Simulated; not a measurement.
**Guessed and relaxed cells of Sn₄Ge₃**

The guess for Sn₄Ge₃ was made by a generator: species swapped into a database cell of Zr3S4 (Cmmm, No. 65), with Ge on the Zr sites and Sn on the S sites. Its size is a rough estimate.

start.cif

```cif
data_structure
_symmetry_space_group_name_H-M 'Cmmm'
_symmetry_Int_Tables_number 65
_cell_length_a 7.7442
_cell_length_b 10.7580
_cell_length_c 3.8726
_cell_angle_alpha 90.000
_cell_angle_beta 90.000
_cell_angle_gamma 90.000
_cell_volume 322.64
loop_
_atom_site_label
_atom_site_type_symbol
_atom_site_symmetry_multiplicity
_atom_site_Wyckoff_symbol
_atom_site_fract_x
_atom_site_fract_y
_atom_site_fract_z
_atom_site_occupancy
Sn1 Sn 4 h 0.25312 0.00000 0.50000 1
Sn2 Sn 4 i 0.50000 0.76008 0.00000 1
Ge1 Ge 4 f 0.25000 0.75000 0.50000 1
Ge2 Ge 2 a 0.00000 0.00000 0.00000 1
```

Theory: DFT PBE, scalar-relativistic, plane waves, PAW. Cutoff 420 eV, Gaussian smearing, Γ-centred meshes. Cell and atoms relax first on a coarse mesh, the cell is then made exact in the group found at 0.06 to 0.08 Å, and last on a converged mesh; the steps can't lower the symmetry of their start. No spin polarisation.

end.cif

```cif
data_structure
_symmetry_space_group_name_H-M 'Cmmm'
_symmetry_Int_Tables_number 65
_cell_length_a 7.9624
_cell_length_b 11.6372
_cell_length_c 4.0812
_cell_angle_alpha 90.000
_cell_angle_beta 90.000
_cell_angle_gamma 90.000
_cell_volume 378.17
loop_
_atom_site_label
_atom_site_type_symbol
_atom_site_symmetry_multiplicity
_atom_site_Wyckoff_symbol
_atom_site_fract_x
_atom_site_fract_y
_atom_site_fract_z
_atom_site_occupancy
Sn1 Sn 4 h 0.25494 0.00000 0.50000 1
Sn2 Sn 4 i 0.50000 0.74094 0.00000 1
Ge1 Ge 4 f 0.25000 0.75000 0.50000 1
Ge2 Ge 2 a 0.00000 0.00000 0.00000 1
```

The symmetry stays Cmmm (No. 65). The volume per atom grows by 17.2 %, from 23.0 to 27.0 Å³. The shortest distance goes from 2.69 Å (Sn–Ge) to 2.80 Å (Sn–Ge).

```json
{
  "Volume per atom": "27.01 Å³",
  "Density": "6.08 g/cm³",
  "Formation energy": "+0.21 eV/atom",
  "Gap on the 6×6×8 mesh of the 7-atom cell": "0 eV (a metal)"
}
```

The zero of energy is the elements' standard structures at the same level; no fitted shifts are applied. The references include grey tin. The separate elements lie lower, so it is unstable against them.

The last run used Gaussian smearing of 0.10 eV. Symmetry constrained the relaxation, so the result can be a saddle point. Another cell of the same search, in R-3m, lies 63 meV/atom lower, so this cell isn't the stable form at this level.

Time and hardware: 3 of the runs behind this (PBE cell relaxation; inputs of 7 atoms) took 12 s to 3.9 min of wall time each, on one thread of AMD EPYC 9R45 (Zen 5). Launch command: `dft run input.yaml --threads 1 --pin off --max-ram 2560MiB --backend cpu --events-out ev --progress --plain --runs-dir out`. The hosts were shared, and the program was a development build.
